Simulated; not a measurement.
# Relaxing an invented Si6Ru structure

All numbers below come from an electronic-structure code, DFT PBE, scalar-relativistic, plane waves, PAW. Cutoff 420 eV, Gaussian smearing, Γ-centred meshes. Cell and atoms relax first on a coarse mesh, the cell is then made exact in the group found at 0.06 to 0.08 Å, and last on a converged mesh; the steps can't lower the symmetry of their start. No spin polarisation.

Recipe of this trial structure of Si6Ru: random cell by space group and Wyckoff sites (P4/mmm, No. 123). Its size is a rough estimate.

Space group P4/mmm (No. 123). a = 3.996 Å, b = 3.996 Å, c = 8.103 Å, α = 90.00°, β = 90.00°, γ = 90.00°
| atom | site | symmetry | x | y | z |
| --- | --- | --- | --- | --- | --- |
| Si | 2e | mmm. | 0.0000 | 0.5000 | 0.5000 |
| Si | 4i | 2mm. | 0.0000 | 0.5000 | 0.8515 |
| Ru | 1a | 4/mmm | 0.0000 | 0.0000 | 0.0000 |

Energies over the elements count from the elements' standard structures at the same level, with no fitted energy shifts.

**Question.** Where does the relaxation end?

**Answer.** The symmetry stays P4/mmm (No. 123). The volume per atom shrinks by 13.2 %, from 18.5 to 16.0 Å³. The shortest distance goes from 2.33 Å (Si–Ru) to 2.40 Å (Si–Si). Conventional cell: a = 3.801 Å, c = 7.772 Å. Si on a site of symmetry mmm is surrounded by 2 Si at 2.40 Å and 4 Si at 2.69 Å; around Si on a site of symmetry 2mm lie 1 Si at 2.40 Å, 2 Ru at 2.42 Å, 4 Si at 2.69 Å and 1 Si at 2.98 Å; Ru is surrounded by 8 Si at 2.42 Å.

```
CELL_PARAMETERS angstrom
3.80137 0.00000 0.00000
0.00000 3.80137 0.00000
0.00000 0.00000 7.77241
ATOMIC_POSITIONS crystal
Si 0.00000 0.50000 0.50000
Si 0.50000 0.00000 0.50000
Si 0.00000 0.50000 0.80823
Si 0.50000 0.00000 0.80823
Si 0.00000 0.50000 0.19177
Si 0.50000 0.00000 0.19177
Ru 0.00000 0.00000 0.00000
```

**Question.** Give its energy and gap.

**Answer.**

- Formation energy: +0.08 eV/atom
- Gap on the 8×8×4 mesh of the 7-atom cell: 0 eV (a metal)

It can't be a ground state, since the elements alone are lower.

The last run used Gaussian smearing of 0.10 eV. A later test with randomly moved atoms led to a structure 87 meV/atom lower, so this end is a saddle point or a shallow minimum. Another cell of the same search, in Pmm2, lies 93 meV/atom lower, so this cell isn't the stable form at this level.

Wall times, where recorded: PBE single point (7 atoms), 9.4 s on one thread; PBE cell relaxation (3 runs, 7 to 14 atoms), 25 to 83 s each on 1 to 4 threads. They ran on AMD EPYC 7R43 (Zen 3). Launch command of the longest: `dft run input.yaml --threads 4 --pin off --max-ram 10240MiB --backend cpu --events-out ev --progress --plain --runs-dir out`. Each time covers all that its run computed. The hosts were shared, and the program was a development build.
